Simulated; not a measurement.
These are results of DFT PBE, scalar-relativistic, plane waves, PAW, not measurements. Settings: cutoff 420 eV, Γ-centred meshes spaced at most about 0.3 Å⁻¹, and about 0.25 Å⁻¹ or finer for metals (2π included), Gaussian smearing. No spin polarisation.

All energies are static (0 K, no zero-point motion).

Two forms of Ti2Cl were relaxed alike.

A. Space group P-3m1 (No. 164), trigonal, a = 3.107 Å, c = 14.363 Å. Around Ti on its first site lie 3 Cl at 2.45 Å, 3 Ti at 2.84 Å and 6 Ti at 3.11 Å; around Ti on its second site lie 12 Ti at 2.84–3.11 Å; around Cl lie 3 Ti at 2.45 Å and 6 Cl at 3.11 Å.

B. Space group R-3m (No. 166), trigonal, a = 3.125 Å, c = 42.591 Å. Ti on its first site has 3 Cl at 2.45 Å, 3 Ti at 2.83 Å and 6 Ti at 3.13 Å; Ti on its second site has 6 Ti at 2.83–2.88 Å and 6 Ti at 3.13 Å; around Cl lie 3 Ti at 2.45 Å.

Question: Which would you expect to be lower, and how large is the difference?

Answer: B is lower, by 26 meV/atom. A has space group P-3m1 (No. 164), 20.0 Å³/atom and no gap on its mesh; B has space group R-3m (No. 166), 20.0 Å³/atom and no gap. Counting Cl atoms around Ti (those within 1.25 times the shortest such distance or 1.15 times the sum of covalent radii, 1.27 where that leaves under three; a plus sign parts nearer from farther groups; the shortest distance is added where it exceeds 1.18 times the sum of covalent radii; a slash parts the counts of unlike sites), A has Ti 3/3+3 from 4.3 Å and B has Ti 3/3+3 from 4.2 Å. Both come from invented guesses.

For metals, differences of a few meV/atom aren't resolved. Cells relaxed within their symmetry can be saddle points.
